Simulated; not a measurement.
# NaOs₃: from a trial structure to a relaxed crystal

Computed with an electronic-structure code, DFT PBE, scalar-relativistic, plane waves, PAW. Cutoff 420 eV, Γ-centred k mesh, Gaussian smearing, no spin polarisation in the final step.

NaOs₃ was placed on the ReO3 structure type (Pm-3m, No. 221), with Na in place of Re, Os in place of O, at a guessed volume.

```yaml
crystal:
  lattice:
    - [4.24723, 0.00000, 0.00000]
    - [0.00000, 4.24723, 0.00000]
    - [0.00000, 0.00000, 4.24723]
  atoms:
    - { symbol: Na, position: [0.00000, 0.00000, 0.00000] }
    - { symbol: Os, position: [0.50000, 0.00000, 0.00000] }
    - { symbol: Os, position: [0.00000, 0.50000, 0.00000] }
    - { symbol: Os, position: [0.00000, 0.00000, 0.50000] }
```

Cell and atoms relax at zero pressure; the relaxation can't lower the symmetry of the start. After a coarse first stage the cell is made exact in the group found at 0.06 Å.

The zero of energy is the elements' standard structures at the same level; no fitted shifts are applied.

(1) What does it relax into?

(2) What are its volume, energy, density and gap?

## Answers

(1) It keeps Pm-3m (No. 221). The result has the ReO3 structure. Conventional cell: a = 4.513 Å. Around Na lie 6 Os at 2.26 Å; Os has 2 Na at 2.26 Å.

```xyz
4
Lattice="4.5126 0.0000 0.0000 0.0000 4.5126 0.0000 0.0000 0.0000 4.5126" Properties=species:S:1:pos:R:3 pbc="T T T"
Na    0.0000    0.0000    0.0000
Os    2.2563    0.0000    0.0000
Os    0.0000    2.2563    0.0000
Os    0.0000    0.0000    2.2563
```

(2) The volume per atom is 22.97 Å³ and the density is 10.73 g/cm³. The energy over the elements is 4.62 eV/atom and the gap on the 10×10×10 mesh is 0 eV (a metal).

The final run used a 10×10×10 mesh on its 4-atom cell and 0.10 eV smearing. The k mesh leaves about 4 meV/atom of noise in metals. Spin–orbit coupling is left out. A structure relaxed within its symmetry needn't be a true minimum.

Cost: 3 runs of about 0.89 core-minutes in all, on Arm Neoverse V1 (shared hosts).